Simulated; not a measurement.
**SiS₂: frozen-core PAW against all-electron methods**

```yaml
crystal:
  lattice:
    - [0.00000, 2.96540, 2.96540]
    - [2.96540, 0.00000, 2.96540]
    - [2.96540, 2.96540, 0.00000]
  atoms:
    - { symbol: Si, position: [0.00000, 0.00000, 0.00000] }
    - { symbol: S, position: [0.25000, 0.25000, 0.25000] }
    - { symbol: S, position: [0.75000, 0.75000, 0.75000] }
```

Atoms are numbered in the order listed.

Conventional cell: a = 5.931 Å, b = 5.931 Å, c = 5.931 Å, α = 90.00°, β = 90.00°, γ = 90.00°. Si (atom 1) is surrounded by 8 S at 2.57 Å. S (atom 2) has 4 Si at 2.57 Å as nearest neighbours.

The cell was built from the fluorite type and relaxed in the same program, and has space group Fm-3m; it needn't be a known or the stable phase.

Levels of theory: DFT, PBE, PAW with the program's default frozen-core files, scalar-relativistic; DFT, PBE, all-electron PAW with datasets made for the crystal, scalar-relativistic; DFT, PBE, all-electron LAPW, scalar-relativistic.

For PAW: a Γ-centred 14×14×14 k mesh, Fermi–Dirac smearing of 0.05 eV, cutoff 420 eV, no spin polarisation. The crystal-made all-electron datasets (AE datasets) take a cutoff of 200 eV at this cell. LAPW targets a basis error of 0.5 meV/atom. The runs share mesh, smearing and spin set-up. Plane-wave (PAW) pressures include the program's estimate of the Pulay term.

Stress and pressure are positive in compression.

Levels count from the Fermi level.

```json
{"quantity": "pressure (GPa)", "PAW": "?", "AE datasets": "0.06", "LAPW": "0.06"}
{"quantity": "highest filled level at X (eV)", "PAW": "-1.791", "AE datasets": "-1.790", "LAPW": "-1.790"}
{"quantity": "lowest empty level at X (eV)", "PAW": "0.080", "AE datasets": "0.079", "LAPW": "0.079"}
{"quantity": "highest filled level at U (eV)", "PAW": "-0.385", "AE datasets": "-0.384", "LAPW": "-0.384"}
{"quantity": "lowest empty level at U (eV)", "PAW": "0.805", "AE datasets": "0.804", "LAPW": "0.804"}
{"quantity": "highest filled level at K (eV)", "PAW": "-0.385", "AE datasets": "-0.384", "LAPW": "-0.384"}
{"quantity": "lowest empty level at K (eV)", "PAW": "0.805", "AE datasets": "0.804", "LAPW": "0.804"}
```

Give the missing entry: row "pressure (GPa)", column "PAW".

0.02.

Cost: 3 timed runs behind this (inputs of 3 atoms) took 20 to 44 s of wall time each, on one thread (processor not recorded). The program was a development build.
